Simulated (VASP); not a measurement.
The system is HfBeTe.

```
CELL_PARAMETERS angstrom
3.99109 0.00000 0.00000
-1.99555 3.45639 0.00000
0.00000 0.00000 4.18587
ATOMIC_POSITIONS crystal
Hf 0.66667 0.33333 0.00000
Be 0.00000 0.00000 0.50000
Te 0.33333 0.66667 0.50000
```

The cell was built by a generator and needn't be a form met in nature.

```yaml
Program: VASP 6.6.1
Task: relaxation of cell and atoms
Functional: optPBE-vdW
Potentials_or_basis: VASP PAW PBE potentials, release 64 (Hf_sv_GW, Be_sv_GW, Te_GW)
Cutoff: 680 eV
k_mesh: 8 × 8 × 7
Occupations: methfessel-paxton, width 0.1 eV
Spin: no spin polarisation
```

At the start: pressure -0.1 GPa; volume 19.25 Å³/atom.

Question: Where does the relaxation end?

Answer: Over 9 steps the energy falls by 152.9 meV/atom and the volume is 18.94 Å³/atom (-1.6 %); space group P-6m2 (No. 187, to 0.05 Å).

Step by step:
```csv
step,energy change (eV),largest force (eV/Å),pressure (GPa),volume (Å³)
1,0.0000,0.0000,-0.08,57.74
2,-0.1931,0.0000,-0.78,57.56
3,-0.3872,0.0000,-0.11,56.93
4,-0.1021,0.0000,5.68,54.25
5,-0.4541,0.0000,0.80,56.28
6,-0.4543,0.0000,1.40,55.99
7,-0.4563,0.0000,1.15,56.11
8,-0.4542,0.0000,-1.50,57.78
9,-0.4588,0.0000,-0.01,56.81
```

Final structure:
```
Hf Be Te
1.0
     4.34700    0.00000    0.00000
    -2.17350    3.76461    0.00000
     0.00000    0.00000    3.47129
Hf Be Te
1 1 1
Cartesian
  2.1735 1.2549 0.0000
  0.0000 0.0000 1.7356
  0.0000 2.5097 1.7356
```

Caveat: the PAW data sets were made with another functional, which shifts forces and pressure a little.

The optPBE-vdW cell relaxation behind this (3 atoms in its input) needed 11 min (wall time) on one MPI rank of Intel Xeon 6975P-C (Granite Rapids). Command: `mpirun -np 1 vasp_std > vasp.out`. The host was shared, so the time is rough.
